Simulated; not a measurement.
Theory: DFT PBE, scalar-relativistic, plane waves, PAW. Settings: cutoff 420 eV, Γ-centred meshes spaced at most about 0.3 Å⁻¹, and about 0.25 Å⁻¹ or finer for metals (2π included), Gaussian smearing. No spin polarisation.

Temperature and zero-point effects are left out.

Two forms of Ru₂Pt were relaxed alike.

A.

```xyz
6
Lattice="1.3740 -7.1415 0.0000 1.3740 7.1415 0.0000 0.0000 0.0000 4.3940" Properties=species:S:1:pos:R:3 pbc="T T T"
Ru    1.3740   -6.3054    3.2955
Ru    1.3740    3.1320    3.2955
Ru    1.3740    6.3054    1.0985
Ru    1.3740   -3.1320    1.0985
Pt    1.3740    1.5865    1.0985
Pt    1.3740   -1.5865    3.2955
```

B.

```xyz
3
Lattice="2.7271 0.0000 0.0000 -1.3636 2.3617 0.0000 0.0000 0.0000 6.7269" Properties=species:S:1:pos:R:3 pbc="T T T"
Ru    1.3636    0.7872    4.3918
Ru    0.0000    1.5745    2.3351
Pt    0.0000    0.0000    0.0000
```

**Question.** Which is lower in energy, and by how much?

**Answer.** They are level within the accuracy (5 meV/atom apart, with B the lower in these runs). A has Ru and Pt ordered on hcp sites, space group Cmcm (No. 63), 14.4 Å³/atom and no gap on its mesh; B has Ru and Pt ordered on fcc sites, space group P-3m1 (No. 164), 14.4 Å³/atom and no gap. Counting all near atoms (those within 1.25 times the shortest distance at each site), A and B both have Ru 12, Pt 12. Both come from invented guesses. Shaken at random and relaxed again, B came back. The lowest form computed isn't among them: it has Ru and Pt ordered on fcc sites, space group I4/mmm (No. 139), 14.4 Å³/atom and lies 36 meV/atom below the best shown. Checks on B: no imaginary mode at Γ (other wave vectors untested).

The k mesh leaves some 4 meV/atom of noise in the energy of each metallic cell. These runs have no spin–orbit coupling, which can matter for Pt. Cells without such a test can be saddle points. Some types were kept out of the candidates beforehand, so the set may lack a known form.
